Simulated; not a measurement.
# How much does Fe in Ag(111), 2x2 scatter?

How strong a scatterer is Fe in Ag(111), 2x2, and does relaxation matter?

Calculated with an electronic-structure code; plane-wave DFT, PBE, PAW files, collinear spin; ballistic transport by layer matching (Landauer), zero bias; PAW set soft_1, in the first sound run; inputs show where later runs differ.

### Step 1. The starting structure

The cell holds 44 atoms: 43 Ag and 1 Fe. Cell: a = 5.779 Å, b = 5.779 Å, c = 26.004 Å, α = 86.8°, β = 93.2°, γ = 120.0°. It derives from Ag. Regions: lead, 24 atoms (24 Ag); scattering region, 20 atoms (19 Ag and 1 Fe). The structure is stacked along c, and the current runs across the ab planes.

### Step 2. Transmission at ideal sites

The defect sits in one plane of the supercell, all atoms on ideal sites; the layers about the cell's end are the lead. The mesh across the current, 10×10, is finer than the density's, because channels open and close sharply across the zone. Energies from -0.1 to 0.1 eV in steps of 0.05 eV are too few for the program's thermal sum, so it prints no conductance; for a metal the transmission near the Fermi level serves, at a fraction of the cost.

Input file input.yaml:

```yaml
crystal:
  lattice:
    - [5.7787594586, 0.0, 0.0]
    - [-2.8893797293, 5.0045524935, 0.0]
    - [-1.4446898646, 0.8340920822, 25.9508553696]
  atoms:
    - { symbol: Ag, position: [0.0075757576, 0.9924242424, 0.0454545455] }
    - { symbol: Ag, position: [0.0075757576, 0.4924242424, 0.0454545455] }
    - { symbol: Ag, position: [0.5075757576, 0.9924242424, 0.0454545455] }
    - { symbol: Ag, position: [0.5075757576, 0.4924242424, 0.0454545455] }
    - { symbol: Ag, position: [0.1893939394, 0.3106060606, 0.1363636364] }
    - { symbol: Ag, position: [0.1893939394, 0.8106060606, 0.1363636364] }
    - { symbol: Ag, position: [0.6893939394, 0.3106060606, 0.1363636364] }
    - { symbol: Ag, position: [0.6893939394, 0.8106060606, 0.1363636364] }
    - { symbol: Ag, position: [0.3712121212, 0.1287878788, 0.2272727273] }
    - { symbol: Ag, position: [0.3712121212, 0.6287878788, 0.2272727273] }
    - { symbol: Ag, position: [0.8712121212, 0.1287878788, 0.2272727273] }
    - { symbol: Ag, position: [0.8712121212, 0.6287878788, 0.2272727273] }
    - { symbol: Ag, position: [0.053030303, 0.946969697, 0.3181818182] }
    - { symbol: Ag, position: [0.053030303, 0.446969697, 0.3181818182] }
    - { symbol: Ag, position: [0.553030303, 0.946969697, 0.3181818182] }
    - { symbol: Ag, position: [0.553030303, 0.446969697, 0.3181818182] }
    - { symbol: Ag, position: [0.2348484848, 0.2651515152, 0.4090909091] }
    - { symbol: Ag, position: [0.2348484848, 0.7651515152, 0.4090909091] }
    - { symbol: Ag, position: [0.7348484848, 0.2651515152, 0.4090909091] }
    - { symbol: Ag, position: [0.7348484848, 0.7651515152, 0.4090909091] }
    - { symbol: Fe, position: [0.4166666667, 0.0833333333, 0.5], spin: 3.0 }
    - { symbol: Ag, position: [0.4166666667, 0.5833333333, 0.5] }
    - { symbol: Ag, position: [0.9166666667, 0.0833333333, 0.5] }
    - { symbol: Ag, position: [0.9166666667, 0.5833333333, 0.5] }
    - { symbol: Ag, position: [0.0984848485, 0.9015151515, 0.5909090909] }
    - { symbol: Ag, position: [0.0984848485, 0.4015151515, 0.5909090909] }
    - { symbol: Ag, position: [0.5984848485, 0.9015151515, 0.5909090909] }
    - { symbol: Ag, position: [0.5984848485, 0.4015151515, 0.5909090909] }
    - { symbol: Ag, position: [0.2803030303, 0.2196969697, 0.6818181818] }
    - { symbol: Ag, position: [0.2803030303, 0.7196969697, 0.6818181818] }
    - { symbol: Ag, position: [0.7803030303, 0.2196969697, 0.6818181818] }
    - { symbol: Ag, position: [0.7803030303, 0.7196969697, 0.6818181818] }
    - { symbol: Ag, position: [0.4621212121, 0.0378787879, 0.7727272727] }
    - { symbol: Ag, position: [0.4621212121, 0.5378787879, 0.7727272727] }
    - { symbol: Ag, position: [0.9621212121, 0.0378787879, 0.7727272727] }
    - { symbol: Ag, position: [0.9621212121, 0.5378787879, 0.7727272727] }
    - { symbol: Ag, position: [0.1439393939, 0.8560606061, 0.8636363636] }
    - { symbol: Ag, position: [0.1439393939, 0.3560606061, 0.8636363636] }
    - { symbol: Ag, position: [0.6439393939, 0.8560606061, 0.8636363636] }
    - { symbol: Ag, position: [0.6439393939, 0.3560606061, 0.8636363636] }
    - { symbol: Ag, position: [0.3257575758, 0.1742424242, 0.9545454545] }
    - { symbol: Ag, position: [0.3257575758, 0.6742424242, 0.9545454545] }
    - { symbol: Ag, position: [0.8257575758, 0.1742424242, 0.9545454545] }
    - { symbol: Ag, position: [0.8257575758, 0.6742424242, 0.9545454545] }
magnetization:
  spin_polarized: true
kpoints:
  mp_grid: { grid: [4, 4, 1] }
hamiltonian:
  xc: pbe
  pseudopotentials: { kind: paw, paw: { folder: soft_1 } }
scf:
  occupations: { method: fermi_dirac, width: 0.1 }
output:
  transmission: { leads: [[0, 4]], kmesh: [10, 10], e_range: [-0.1, 0.1], de: 0.05 }
  write_potential: true
  write_density: true
  volumetric_format: npy
  elf: true
```

Command:

```
$ dft run input.yaml --threads 8 --pin off --max-ram 15360MiB --backend cpu --events-out ev --progress --plain --runs-dir out
```

Numbers of over 12 decimals in the logs are rounded to 6 here.

The program printed:

```text
Engine: dft, aarch64-unknown-linux-gnu
Pseudopotentials: kind: paw
Pseudopotential: Ag, paw, valence charge 19, recommended cutoff 420 eV (normal), soft_1/Ag.paw
Pseudopotential: Fe, paw, valence charge 16, recommended cutoff 420 eV (normal), soft_1/Fe.paw
Functional definition: PBE
  parameter kappa = 0.804
  parameter beta = 0.066725
  exchange = pbe_x(kappa = kappa, mu = beta*pi^2/3)
  correlation = pbe_c(beta = beta)
Crystal: 44 atoms, lattice volume = 750.501 Å³
Basis set: ecut = 420 eV, 14721 PW (Γ)
Bands: 502, of which v1, the nominal top of the filled ones, is band 417 counted from 1 (416 counted from 0)
Symmetry: 4 space group operations
Space group: C2/m (ITA 12), of the structure as read, at distance tolerance 9.1e-5 Å
Magnetic group: BNS 12.58 (UNI 65), of the structure as read, at distance tolerance 9.1e-5 Å
k-points: 7 of 16
Non-local potential: Ag, projectors of the file, l = 0: 3, l = 1: 2, l = 2: 2, l = 3: 1
Non-local potential: Fe, projectors of the file, l = 0: 3, l = 1: 2, l = 2: 3, l = 3: 1
PAW form: soft (Blöchl's): semilocal exchange-correlation on the pseudo side does not see the compensation charge
PAW one-centre angular grid: Ag, 590 points (default); XC on 64 Gauss nodes
PAW one-centre angular grid: Fe, 590 points (default); XC on 64 Gauss nodes
Initial density: superposition of atomic densities (chi_scale 0.1, normalization cell)
Starting moments: Σ|m| = 3 μB on 1 of 44 sites
Initial wavefunctions: pseudopotential atomic-orbital guess
Functional: x = pbe(κ = 0.804, μ = 0.219515), c = pbe(β = 0.066725)
SCF iter   1: F=—  HF=-330884.764971 eV  |F-HF|=—  |Δ(HF+E_count)|=         —  Δρ=3.67e-2 (↑3.63e-2 ↓3.67e-2)  dr2=4.97e1  dr2_m=1.78e-2  M=2.943 μB ∫|m|=3.245 μB  β_m=0.30  ethr=3.10e-3  ⟨swp⟩=4.0  Hψ=21007  notcnv=0  defer=108
Mixer restart at iter 1: flushing history
preconditioner: auto → Kerker (q_TF=auto, 2.776 Å⁻¹)  [metal: Δε(μ)=0.017 eV  Ē_g=10.107 eV  σ=0.100 eV  W_gap=0.04  n_scr=292 (ndim 8)  ℏωp=29.7 eV  f_vac=0.000  D(μ)=22.88/eV (n_scr^D=164)]
spin=Collinear: Kerker preconditioning applied to the charge; magnetization (m = ρ↑ − ρ↓) channel mixes plain (no charge-response kernel on spin).
SCF iter   2: F=—  HF=-330878.386268 eV  |F-HF|=—  |Δ(HF+E_count)|=    6.38e0  Δρ=2.12e-2 (↑2.08e-2 ↓2.12e-2)  dr2=1.87e1  dr2_m=2.08e-2  M=3.018 μB ∫|m|=3.355 μB  β_m=0.50  ethr=3.10e-3  ⟨swp⟩=2.0  Hψ=8426  notcnv=0  defer=879
SCF iter   3: F=—  HF=-330874.732991 eV  |F-HF|=—  |Δ(HF+E_count)|=    3.65e0  Δρ=6.80e-3 (↑6.43e-3 ↓6.80e-3)  dr2=2.66e0  dr2_m=6.09e-3  M=2.970 μB ∫|m|=3.378 μB  β_m=0.61  ethr=2.24e-3  ⟨swp⟩=2.1  Hψ=10515  notcnv=0  defer=883
SCF iter   4: F=—  HF=-330874.645882 eV  |F-HF|=—  |Δ(HF+E_count)|=   8.71e-2  Δρ=5.66e-3 (↑3.20e-3 ↓5.66e-3)  dr2=3.62e-1  dr2_m=2.26e-2  M=3.156 μB ∫|m|=3.567 μB  β_m=0.57  ethr=3.19e-4  ⟨swp⟩=2.0  Hψ=13633  notcnv=0  defer=882
SCF iter   5: F=—  HF=-330874.665722 eV  |F-HF|=—  |Δ(HF+E_count)|=   1.98e-2  Δρ=2.68e-3 (↑1.05e-3 ↓2.68e-3)  dr2=3.37e-2  dr2_m=1.78e-2  M=3.184 μB ∫|m|=3.593 μB  β_m=0.79  ethr=4.34e-5  ⟨swp⟩=2.0  Hψ=13100  notcnv=0  defer=882
SCF iter   6: F=—  HF=-330874.708641 eV  |F-HF|=—  |Δ(HF+E_count)|=   4.29e-2  Δρ=2.83e-3 (↑4.57e-4 ↓2.83e-3)  dr2=1.54e-1  dr2_m=1.03e-2  M=3.304 μB ∫|m|=3.696 μB  β_m=0.79  ethr=4.05e-6  ⟨swp⟩=2.0  Hψ=12417  notcnv=0  defer=881
SCF iter   7: F=—  HF=-330874.705865 eV  |F-HF|=—  |Δ(HF+E_count)|=   2.78e-3  Δρ=3.71e-4 (↑2.35e-4 ↓3.71e-4)  dr2=1.71e-3  dr2_m=2.77e-4  M=3.259 μB ∫|m|=3.652 μB  β_m=0.86  ethr=4.05e-6  ⟨swp⟩=2.0  Hψ=12663  notcnv=0  defer=879
SCF iter   8: F=—  HF=-330874.706870 eV  |F-HF|=—  |Δ(HF+E_count)|=   1.01e-3  Δρ=5.50e-4 (↑1.09e-4 ↓5.50e-4)  dr2=2.22e-3  dr2_m=5.85e-4  M=3.234 μB ∫|m|=3.627 μB  β_m=0.86  ethr=2.05e-7  ⟨swp⟩=2.0  Hψ=12879  notcnv=0  defer=879
SCF iter   9: F=—  HF=-330874.707720 eV  |F-HF|=—  |Δ(HF+E_count)|=   8.50e-4  Δρ=2.17e-4 (↑8.53e-5 ↓2.17e-4)  dr2=3.25e-4  dr2_m=6.79e-5  M=3.230 μB ∫|m|=3.622 μB  β_m=0.93  ethr=2.05e-7  ⟨swp⟩=2.0  Hψ=12312  notcnv=0  defer=879
[...]
SCF iter  21: F=-330874.709748 eV  HF=-330874.709745 eV  |F-HF|=3.07e-6  |Δ(HF+E_count)|=   1.68e-4  Δρ=4.73e-5 (↑1.02e-5 ↓4.73e-5)  dr2=5.94e-6  dr2_m=4.04e-6  M=3.236 μB ∫|m|=3.624 μB  β_m=1.00  ethr=9.97e-10  ⟨swp⟩=3.1  Hψ=18350  notcnv=0  defer=879
SCF iter  22: F=-330874.709602 eV  HF=-330874.709593 eV  |F-HF|=9.50e-6  |Δ(HF+E_count)|=   1.53e-4  Δρ=7.79e-5 (↑1.09e-5 ↓7.79e-5)  dr2=1.10e-5  dr2_m=1.15e-5  M=3.236 μB ∫|m|=3.625 μB  β_m=1.00  ethr=7.13e-10  ⟨swp⟩=3.1  Hψ=18219  notcnv=0  defer=879  recentre
SCF iter  23: F=-330874.709755 eV  HF=-330874.709755 eV  |F-HF|=3.45e-8  |Δ(HF+E_count)|=   1.62e-4  Δρ=4.23e-5 (↑5.30e-6 ↓4.23e-5)  dr2=5.55e-6  dr2_m=3.32e-6  M=3.237 μB ∫|m|=3.623 μB  β_m=0.92  ethr=7.13e-10  ⟨swp⟩=3.5  Hψ=18243  notcnv=0  defer=879
SCF iter  24: F=-330874.709765 eV  HF=-330874.709765 eV  |F-HF|=2.97e-8  |Δ(HF+E_count)|=   9.96e-6  Δρ=1.21e-5 (↑2.62e-6 ↓1.21e-5)  dr2=4.66e-7  dr2_m=2.29e-7  M=3.237 μB ∫|m|=3.624 μB  β_m=0.96  ethr=6.66e-10  ⟨swp⟩=3.1  Hψ=15845  notcnv=0  defer=879
SCF iter  25: F=-330874.709767 eV  HF=-330874.709767 eV  |F-HF|=3.65e-8  |Δ(HF+E_count)|=   2.50e-6  Δρ=6.30e-6 (↑1.45e-6 ↓6.30e-6)  dr2=1.04e-7  dr2_m=6.69e-8  M=3.238 μB ∫|m|=3.624 μB  β_m=0.94  ethr=5.59e-11  ⟨swp⟩=3.1  Hψ=18288  notcnv=0  defer=879
SCF iter  26: F=-330874.709768 eV  HF=-330874.709768 eV  |F-HF|=2.97e-9  |Δ(HF+E_count)|=   4.81e-7  Δρ=2.23e-6 (↑1.30e-6 ↓2.23e-6)  dr2=1.87e-8  dr2_m=1.25e-8  M=3.238 μB ∫|m|=3.624 μB  β_m=0.97  ethr=1.25e-11  ⟨swp⟩=3.3  Hψ=18017  notcnv=0  defer=879
SCF iter  27: F=-330874.709768 eV  HF=-330874.709768 eV  |F-HF|=8.53e-8  |Δ(HF+E_count)|=   4.49e-8  Δρ=2.21e-6 (↑1.05e-6 ↓2.21e-6)  dr2=8.54e-8  dr2_m=3.82e-9  M=3.238 μB ∫|m|=3.624 μB  β_m=0.94  ethr=2.24e-12  ⟨swp⟩=3.1  Hψ=15687  notcnv=0  defer=879
SCF iter  28: F=-330874.709768 eV  HF=-330874.709768 eV  |F-HF|=9.63e-8  |Δ(HF+E_count)|=   3.72e-8  Δρ=2.98e-6 (↑6.15e-7 ↓2.98e-6)  dr2=1.14e-7  dr2_m=1.43e-8  M=3.237 μB ∫|m|=3.624 μB  β_m=0.84  ethr=2.24e-12  ⟨swp⟩=3.0  Hψ=15957  notcnv=0  defer=879
SCF iter  29: F=-330874.709768 eV  HF=-330874.709768 eV  |F-HF|=5.88e-9  |Δ(HF+E_count)|=   4.14e-8  Δρ=1.04e-6 (↑7.97e-8 ↓1.04e-6)  dr2=1.03e-8  dr2_m=1.91e-9  M=3.238 μB ∫|m|=3.624 μB  β_m=0.92  ethr=2.24e-12  ⟨swp⟩=3.0  Hψ=15814  notcnv=0  defer=879
SCF iter  30: F=-330874.709768 eV  HF=-330874.709768 eV  |F-HF|=6.45e-8  |Δ(HF+E_count)|=   8.56e-9  Δρ=1.84e-6 (↑2.63e-7 ↓1.84e-6)  dr2=6.67e-8  dr2_m=4.78e-9  M=3.237 μB ∫|m|=3.624 μB  ethr=1.24e-12  ⟨swp⟩=8.4  Hψ=34968  notcnv=0
SCF 1 converged in 30 iterations: F = -330874.709768 eV  dr2 = 6.67e-8
  greatest PAW one-centre occupation: 1.002 electrons in one spin orbital (limit 2), on the Fe atom at site 20 (counted from 0), in its partial waves of l = 1
at 1 of the mixer's solves, the last at iteration 17, it left a direction of its history that read negative out of its fit and stepped the other way along it
transmission: 207 of 2046 steps passed
transmission: 417 of 2046 steps passed
[...]
transmission: 2046 of 2046 steps passed
SCF converged after 30 iterations
Magnetization: 3.2375 μB (418.1187 up, 414.8813 down)
Absolute magnetization: 3.6400 μB (∫|ρ↑−ρ↓|, with the PAW one-centre terms)
Spin contamination: 0.8485 ħ² per cell (⟨S²⟩ above its minimum at these occupations)
Per-site moments (μB) at R_I (Å): [(0.00115985, 1.191869), (0.00241172, 1.191869), (0.0024021, 1.191869), (0.00115985, 1.191869), (0.00184954, 1.191869), (0.000903832, 1.191869), (0.000903832, 1.191869), (0.0016305, 1.191869), (0.00139735, 1.191869), (0.00177653, 1.191869), (0.00177653, 1.191869), (0.00249016, 1.191869), (0.000307049, 1.191869), (0.00130152, 1.191869), (0.00101864, 1.191869), (0.000307049, 1.191869), [...]
Free energy (F): -330874.709768 eV
Harris-Foulkes:  -330874.709768 eV  (|F-HF|=6.45e-8)
Internal energy: -330874.109714 eV  (E = F + TS)
E sigma→0 (E₀):  -330874.409741 eV
Entropy (-TS):   -0.600054 eV (-13.638 meV/atom)
Fermi energy:    17.061534 eV
--- Per-component energies (eV) ---
  E_band       = -10503.517713
  E_kinetic    = 20441.458089
  E_local      = -92375.007174  (includes V_loc(G=0)·N_el)
  E_nonlocal   = 1657.187518
  E_hartree    = 45202.219637
  E_xc         = -6954.014697
  E_vxc        = -8804.685199  (∫ρ·V_xc dr)
  E_paw        = -171462.332681  (= ΣΔE_a)
  E_vpaw       = -21826.927143  (= ΣTr[D̂ρ^β])
  E_aug_tail   = 0.015066  (compensation charges beyond the density's cutoff)
  E_ewald      = -127383.635471
  E_smearing   = -0.600054  (= −TS)
  E_closure    = -0.000000  (closes the sum)
  Σ components = -330874.709768   (vs F -330874.709768, Δ=0.00e0)
--- Band table (eV; the first three rows and the last of 14) ---
  k-point 0 ↑: bands = [... 413 lower, 17.1539, 17.1557, 17.4826, 17.4966, 17.7703, 17.7882, 17.7954, 17.8009, ... 81 higher]
  k-point 1 ↑: bands = [... 413 lower, 16.6888, 16.7888, 16.8473, 16.9156, 16.9335, 17.0714, 17.2714, 17.2921, ... 81 higher]
  k-point 2 ↑: bands = [... 413 lower, 16.6553, 16.7900, 16.8005, 16.9621, 16.9697, 17.0110, 17.0138, 17.0670, ... 81 higher]
  k-point 6 ↓: bands = [... 413 lower, 16.8334, 16.8939, 17.0092, 17.0936, 17.2724, 17.2797, 17.2914, 17.4876, ... 81 higher]
--- Transmission ---
  basis      : 253 plane waves across, 33 finite elements along
  points     : 31, standing for a mesh of 10 x 10
  energies   : 5 from -0.100000 to 0.100000 eV about the Fermi level, 0.050000 eV apart; the leads are filled to 0.000000 eV, and channels, transmission and decay are at 0.000000 eV
  crystal 0  : Ag4, at the sites [0, 4], period 2.3592 Å, over 23.59 Å; its Hamiltonian steps by up to 5.4 meV
    offset         : up to 0.0000 Å between an atom of the period and one for which it stands
    channels       : 3.210000e0 up, 3.210000e0 down
    conductance    : none, the energies end too early or step too widely for 300 K: set another output.transmission.e_range or a lower de, or, where they end at an eighth of basis.ecutwfc, a higher one
  junction   : crystal 0 to crystal 0, 0.70 to 24.29 Å
    transmission   : 3.200535e0 up, 1.905428e0 down
    conductance    : none, the energies end too early or step too widely for 300 K: set another output.transmission.e_range or a lower de, or, where they end at an eighth of basis.ecutwfc, a higher one
```

It took 14 min on 8 threads of Arm Neoverse V1, shared host; peak memory 11 GiB; 1.6 h of CPU time.

Reading the cycles: dr2 is the Hartree energy of the density residual (eV), the measure of convergence; HF is the Harris–Foulkes estimate of the energy, which meets the free energy F at convergence.

Numbers from this step:

- free energy: -330874.7098 eV
- energy at zero smearing: -330874.4097 eV
- Fermi energy: 17.06 eV
- magnetization: 3.237 μB
- absolute magnetization: 3.640 μB
- cell area: 28.92 Å²
- transmission, spin up: 3.201
- transmission, spin down: 1.905
- open channels, spin up: 3.21
- open channels, spin down: 3.21
- step of the lead's potential: 5.4 meV

Per spin. The transmission, zone mean by energy, zero at the Fermi level:

```
energy (eV)  T up  T down
    -0.1000  3.20    1.71
    -0.0500  3.20    1.83
     0.0000  3.20    1.91
     0.0500  3.20    1.96
     0.1000  3.20    1.97
```

Per spin. The open channels, zone mean, lead up = lead down stays at 3.21 for energy from -0.1 to 0.1 eV.

Transmission over k1 and k2. At 0.0000 eV from the Fermi level, spin up.

Ten even steps from '0' (2.94) to '9' (3.99):
```
0900090000
0090090000
0009090000
0000000000
9999000999
0000000000
0000090900
0000090090
0000090009
9000090000
```
Columns: k1 (b1) from -0.5 to 0.4; rows upwards: k2 (b2) from -0.5 to 0.4.

Open channels over k1 and k2. At 0.0000 eV from the Fermi level, spin up.

Values, 10 rows by 10 columns:
```
3.00 4.00 3.00 3.00 3.00 4.00 3.00 3.00 3.00 3.00
3.00 3.00 4.00 3.00 3.00 4.00 3.00 3.00 3.00 3.00
3.00 3.00 3.00 4.00 3.00 4.00 3.00 3.00 3.00 3.00
3.00 3.00 3.00 3.00 3.00 3.00 3.00 3.00 3.00 3.00
4.00 4.00 4.00 4.00 3.00 3.00 3.00 4.00 4.00 4.00
3.00 3.00 3.00 3.00 3.00 3.00 3.00 3.00 3.00 3.00
3.00 3.00 3.00 3.00 3.00 4.00 3.00 4.00 3.00 3.00
3.00 3.00 3.00 3.00 3.00 4.00 3.00 3.00 4.00 3.00
3.00 3.00 3.00 3.00 3.00 4.00 3.00 3.00 3.00 4.00
4.00 3.00 3.00 3.00 3.00 4.00 3.00 3.00 3.00 3.00
```
Columns: k1 (b1) from -0.5 to 0.4; rows upwards: k2 (b2) from -0.5 to 0.4.

Transmission over k1 and k2. At 0.0000 eV from the Fermi level, spin down.

Values, 10 rows by 10 columns:
```
1.45 2.32 1.59 1.67 1.77 2.11 1.72 1.64 1.59 1.59
1.60 1.59 2.21 1.89 2.02 2.67 1.80 1.71 1.63 1.59
1.59 1.67 1.89 2.62 1.91 2.75 1.85 1.75 1.71 1.64
1.68 1.77 2.02 1.91 2.56 2.23 1.88 1.85 1.80 1.72
1.94 2.11 2.67 2.75 2.23 2.34 2.23 2.75 2.67 2.11
1.68 1.72 1.80 1.85 1.88 2.23 2.56 1.91 2.02 1.77
1.59 1.64 1.71 1.75 1.85 2.75 1.91 2.62 1.89 1.67
1.60 1.59 1.63 1.71 1.80 2.67 2.02 1.89 2.21 1.59
1.45 1.59 1.59 1.64 1.72 2.11 1.77 1.67 1.59 2.32
2.30 1.45 1.60 1.59 1.68 1.94 1.68 1.59 1.60 1.45
```
Columns: k1 (b1) from -0.5 to 0.4; rows upwards: k2 (b2) from -0.5 to 0.4.

Open channels over k1 and k2. At 0.0000 eV from the Fermi level, spin down.

Values, 10 rows by 10 columns:
```
3.00 4.00 3.00 3.00 3.00 4.00 3.00 3.00 3.00 3.00
3.00 3.00 4.00 3.00 3.00 4.00 3.00 3.00 3.00 3.00
3.00 3.00 3.00 4.00 3.00 4.00 3.00 3.00 3.00 3.00
3.00 3.00 3.00 3.00 3.00 3.00 3.00 3.00 3.00 3.00
4.00 4.00 4.00 4.00 3.00 3.00 3.00 4.00 4.00 4.00
3.00 3.00 3.00 3.00 3.00 3.00 3.00 3.00 3.00 3.00
3.00 3.00 3.00 3.00 3.00 4.00 3.00 4.00 3.00 3.00
3.00 3.00 3.00 3.00 3.00 4.00 3.00 3.00 4.00 3.00
3.00 3.00 3.00 3.00 3.00 4.00 3.00 3.00 3.00 4.00
4.00 3.00 3.00 3.00 3.00 4.00 3.00 3.00 3.00 3.00
```
Columns: k1 (b1) from -0.5 to 0.4; rows upwards: k2 (b2) from -0.5 to 0.4.

Spin density in the ca plane at fractional y = 0.083, with atoms of Fe and Ag within 0.2 Å of it.

Ten even steps from '0' (0.0 e/Å³) to '9' (4.6 e/Å³), each cell a mean:
```
00000000000000000000000000000000000000000000
00000000000000000000000000000000000000000000
00000000000000000000000000000000000000000000
00000000000000000000000000000000000000000000
00000000000000000000000000000000000000000000
00000000000000000000000000000000000000000000
00000000000000000000000000000000000000000000
00000000000000000000000015410000000000000000
00000000000000000000000039810000000000000000
00000000000000000000000025410000000000000000
00000000000000000000000000000000000000000000
00000000000000000000000000000000000000000000
00000000000000000000000000000000000000000000
00000000000000000000000000000000000000000000
00000000000000000000000000000000000000000000
```
Columns run along c (16.0 Å, from fractional 0.15 to 0.76 of the cell), rows up along a (5.8 Å). Atoms in or near the plane, at fractional coordinates: Fe at (0.50, 0.42), Ag at (0.50, 0.92).

Electrostatic potential energy in the ca plane at fractional y = 0.083, with atoms of Fe and Ag within 0.2 Å of it. With pseudopotentials it is smooth inside the atoms' cores, unlike the true potential.

Ten even steps from '0' (-12 eV) to '9' (20 eV), each cell a mean:
```
99983001589888999999998304405999999999999971
99960230389999999999998304305999999999888984
99960130389999999999999510037998889997446898
99973002699766899977799865579986568984113799
99997557897312589854689998999975468973003799
89999999996101489754689988889986578986346897
89999878997323699877899842258998899998889983
99996324798767899999999500006999999999999971
99972010489999999999998300005999999999999972
99950240389999999999998400017999999998667986
99961010489888999988899742268987679985224899
99985224898534799865789988899985468973003799
89999888997201489754589999999975468984115898
89999999996201589865789975579987789997668985
89998657898535799988899610027999999999999971
```
Columns run along c (16.0 Å, from fractional 0.15 to 0.76 of the cell; values clipped at the 3rd and 97th percentile), rows up along a (5.8 Å). Atoms in or near the plane, at fractional coordinates: Fe at (0.50, 0.42), Ag at (0.50, 0.92).

ELF of down spins in the ca plane at fractional y = 0.083, with atoms of Fe and Ag within 0.2 Å of it. It is the smooth field of the valence electrons, not physical close to the nuclei.

Values, 8 rows by 16 columns, each cell a mean:
```
0.18 0.32 0.50 0.20 0.19 0.17 0.17 0.19 0.32 0.65 0.26 0.19 0.17 0.17 0.19 0.25
0.18 0.35 0.52 0.20 0.20 0.17 0.18 0.19 0.25 0.40 0.20 0.20 0.18 0.23 0.31 0.18
0.17 0.20 0.23 0.19 0.37 0.22 0.23 0.24 0.22 0.24 0.21 0.27 0.20 0.27 0.35 0.18
0.17 0.18 0.21 0.19 0.34 0.20 0.19 0.22 0.17 0.30 0.19 0.20 0.17 0.17 0.20 0.24
0.18 0.31 0.49 0.20 0.19 0.16 0.17 0.24 0.31 0.76 0.26 0.22 0.17 0.16 0.18 0.25
0.18 0.34 0.52 0.20 0.19 0.16 0.17 0.22 0.18 0.32 0.18 0.21 0.18 0.23 0.31 0.18
0.17 0.20 0.23 0.19 0.37 0.22 0.23 0.25 0.22 0.24 0.21 0.27 0.20 0.26 0.35 0.18
0.17 0.18 0.21 0.19 0.34 0.21 0.20 0.20 0.23 0.38 0.21 0.19 0.17 0.18 0.20 0.24
```
Columns run along c (16.0 Å, from fractional 0.15 to 0.76 of the cell), rows up along a (5.8 Å). Atoms in or near the plane, at fractional coordinates: Fe at (0.50, 0.42), Ag at (0.50, 0.92).

Nearest the Fermi level spin up passes 3.20 of 3.21 channels of the lower lead and spin down 1.91 of 3.21.

(Part 1 of 3 ends here.)

[Logs are printed without paths, hosts, clocks, repeated set-up lines and the standing remarks that a program may print on its own settings, such as how far it seeks lower states.]

[Hosts, paths, dates, database ids (printed as entryN), source tags and the programs' standing remarks are cut or masked in the printed files.]
